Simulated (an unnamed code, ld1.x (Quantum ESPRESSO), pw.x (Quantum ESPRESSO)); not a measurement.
Equation-of-state test of one ultrasoft potential (strontium)

* Element: strontium (Sr)
* Generator: ld1.x (Quantum ESPRESSO) 7.5
* Type: ultrasoft
* Functional: PBE
* Relativity: scalar-relativistic
* Frozen core: [Ar] 3d10
* Valence charge: 10
* Reference configuration: 4s2 4p6 4d0 5s2 5p0
* Partial waves: 4s (bound): rcut 1.75, rcutus 1.85 bohr; 5s (bound): rcut 1.75, rcutus 1.85 bohr; 4p (bound): rcut 2.20, rcutus 2.70 bohr; 5p (bound, empty): rcut 2.20, rcutus 2.70 bohr; 4d (bound, empty): rcut 1.80, rcutus 2.10 bohr; 4d channel at 4.7 Ry: rcut 1.80, rcutus 2.10 bohr
* Local potential: all-electron potential smoothed inside 1.85 bohr (lloc = -1)
* Core correction: a·sin(br)/r model core inside 0.90 bohr
* Augmentation charge: PSQ, inside the norm-conserving radii

Atomic tests: configuration tests: 1 of 7 tests not solved or not reliable; lowest eigenvalue of the overlap operator: -0.43 (p channel); it is negative, so in a basis up to 400 Ry S is not positive definite; density cutoff estimated by the generator: 130 Ry.

Crystal test: fcc Sr in pw.x 7.5, no spin, 10³ k-points, Fermi–Dirac smearing 0.01 Ry, cutoffs 40/320 Ry. The lattice is a test structure that the element need not adopt, and mesh and smearing are coarse.

pw.x input:

```
&control
  calculation='scf', prefix='x', pseudo_dir='./', outdir='./tmp', tstress=.true., disk_io='none'
/
&system
  ibrav=0, nat=1, ntyp=1, ecutwfc=40, ecutrho=320, nbnd=12,
  occupations='smearing', smearing='fd', degauss=0.01
/
&electrons
  conv_thr=1e-09, mixing_beta=0.4, electron_maxstep=70
/
ATOMIC_SPECIES
Sr 1.0 Sr.UPF
CELL_PARAMETERS angstrom
  0.00000000 3.02105558 3.02105558
  3.02105558 0.00000000 3.02105558
  3.02105558 3.02105558 0.00000000
ATOMIC_POSITIONS crystal
Sr 0.0000 0.0000 0.0000
K_POINTS automatic
10 10 10 0 0 0
```

```bash
pw.x < Sr.scf.in > Sr.scf.out
```

How does the run end?

Failed (cdiaghg: S matrix not positive definite). The atomic test gives a lowest overlap eigenvalue of -0.43 in the p channel. The ghost test of this file was not conclusive. Its overlap operator is not positive definite. Atomic configuration tests: 1 of 7 tests not solved or not reliable. The log shows:

```
Message from routine setup:
     using ibrav=0 with symmetry is DISCOURAGED, use correct ibrav instead
     lattice parameter (alat)  =       8.0737  a.u.
     unit-cell volume          =     372.1369 (a.u.)^3
     number of electrons       =        10.00
     number of Kohn-Sham states=           12
     kinetic-energy cutoff     =      40.0000  Ry
     charge density cutoff     =     320.0000  Ry
     scf convergence threshold =      1.0E-09
     Exchange-correlation= PBE
     number of k points=    47  Fermi-Dirac smearing, width (Ry)=  0.0100
     iteration #  1     ecut=    40.00 Ry     beta= 0.40
     Error in routine cdiaghg (47):
     S matrix not positive definite
```
